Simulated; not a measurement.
# A trial form of Ca3P2

These are results of DFT PBE, scalar-relativistic, plane waves, PAW, not measurements. Cutoff 420 eV, Gaussian smearing, Γ-centred meshes. Cell and atoms relax first on a coarse mesh, the cell is then made exact in the group found at 0.06 to 0.08 Å, and last on a converged mesh; the steps can't lower the symmetry of their start. No spin polarisation.

This trial cell of Ca3P2 was written down by chemical analogy (P312, No. 149). Its size is a guess.

Space group P312 (No. 149). a = 7.800 Å, b = 7.800 Å, c = 6.500 Å, α = 90.00°, β = 90.00°, γ = 120.00°
```tsv
atom	site	symmetry	x	y	z
Ca	6l	1	0.6667	0.5834	0.2500
Ca	1c	3.2	0.3333	0.6667	0.0000
Ca	1b	3.2	0.0000	0.0000	0.5000
Ca	1d	3.2	0.3333	0.6667	0.5000
P	6l	1	0.0566	0.7233	0.2500
```

The zero of energy is the elements' standard structures at the same level; no fitted shifts are applied. The references include black phosphorus.

Problem. Describe the relaxed structure.

Solution. The symmetry stays P312 (No. 149). The volume per atom grows by 13.9 %, from 22.8 to 26.0 Å³. The shortest distance goes from 2.67 Å (Ca–P) to 2.82 Å (Ca–P). The ratio c/a of the conventional cell changes by a factor of 0.90. Conventional cell: a = 8.447 Å, c = 6.311 Å. Ca on a site of symmetry 1 has 3 P at 2.82–2.91 Å, 2 P at 3.15–3.29 Å and 4 Ca at 3.38–3.71 Å; around Ca on a site of symmetry 32 lie 6 P at 3.06 Å, 2 Ca at 3.16 Å and 6 Ca at 3.41 Å; Ca on a second site of symmetry 32 has 6 P at 3.19 Å and 6 Ca at 3.38 Å; Ca on a third site of symmetry 32 has 6 P at 3.01 Å, 2 Ca at 3.16 Å and 6 Ca at 3.52 Å; P has 8 Ca at 2.82–3.29 Å.

```
Ca P
1.0
     8.44704    0.00000    0.00000
    -4.22352    7.31535    0.00000
     0.00000    0.00000    6.31093
Ca P
9 6
Cartesian
  3.0750 4.6300 1.4590
  2.8998 0.3480 1.4590
  6.6957 2.3373 1.4590
  1.7513 2.3373 4.8520
  5.3720 4.6300 4.8520
  5.5472 0.3480 4.8520
  0.0000 4.8769 0.0000
  0.0000 0.0000 3.1555
  0.0000 4.8769 3.1555
  -2.5911 5.0459 1.6256
  1.1492 2.5484 1.6256
  1.4419 7.0364 1.6256
  -1.4419 7.0364 4.6853
  2.5911 5.0459 4.6853
  -1.1492 2.5484 4.6853
```

Problem. How does it come out in energy, and is it a metal?

Solution. The formation energy is −1.103 eV/atom and the gap on the 6×6×6 mesh of the 15-atom cell is 0.29 eV.

The last run used Gaussian smearing of 0.02 eV. Kohn–Sham gaps at this level usually fall short of measured ones. The reference form of P is held partly by dispersion forces, which this level lacks. Small gaps are read on the mesh alone, and bands can cross between its points. A later test with randomly moved atoms came back to the same energy, though modes that don't fit the test's cell weren't probed. Another cell of the same search, in P-3m1, lies 38 meV/atom lower, so this cell isn't the stable form at this level.

Cost: 3 of the runs behind this (PBE cell relaxation; inputs of 5 to 15 atoms) needed 13 s to 4.1 min of wall time each, on one thread of Intel Xeon 6975P-C (Granite Rapids). Launch command: `dft run input.yaml --threads 1 --pin off --max-ram 2560MiB --backend cpu --events-out ev --progress --plain --runs-dir out`. The hosts were shared, and the program was a development build.
